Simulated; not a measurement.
This run works on a generated trial structure, not on a known crystal.

Input and command of a plane-wave DFT calculation:

```yaml
crystal:
  lattice:
    - [4.29241174, 0.0, 0.0]
    - [-2.14620587, 3.71733761, 0.0]
    - [0.0, 0.0, 5.27092608]
  atoms:
    - { symbol: Hf, position: [0.0, 0.0, 0.74540001] }
    - { symbol: Hf, position: [0.0, 0.0, 0.25459999] }
    - { symbol: Hf, position: [0.66666667, 0.33333333, 0.0] }
    - { symbol: Si, position: [0.66666667, 0.33333333, 0.5] }
    - { symbol: Si, position: [0.33333333, 0.66666667, 0.0] }
basis:
  ecutwfc: 420
kpoints:
  mp_grid: { grid: [4, 4, 3] }
hamiltonian:
  xc: pbe
scf:
  occupations: { method: gaussian, width: 0.2 }
  lower_state_search: "off"
output:
  forces: true
  stress: true
  eigenvalues: true
relax:
  adjacent_minimum: "off"
  f_tol: 0.08
  max_steps: 16
  cell: { stress_tol: 0.8 }
```

```bash
dft run input.yaml --threads 1 --pin off --max-ram 2560MiB --backend cpu --events-out ev --progress --plain --runs-dir out
```

Processor: Arm Neoverse V1, 1 thread, on a host shared with other jobs.

Task: How long does it run, and how much memory does it take?

Result: About 64 s, peak memory 0.35 GiB. It solves 52 bands at 8 k points (after reduction by symmetry) with about 2067 plane waves (on the last cell), in 92 SCF iterations over 14 ionic steps.
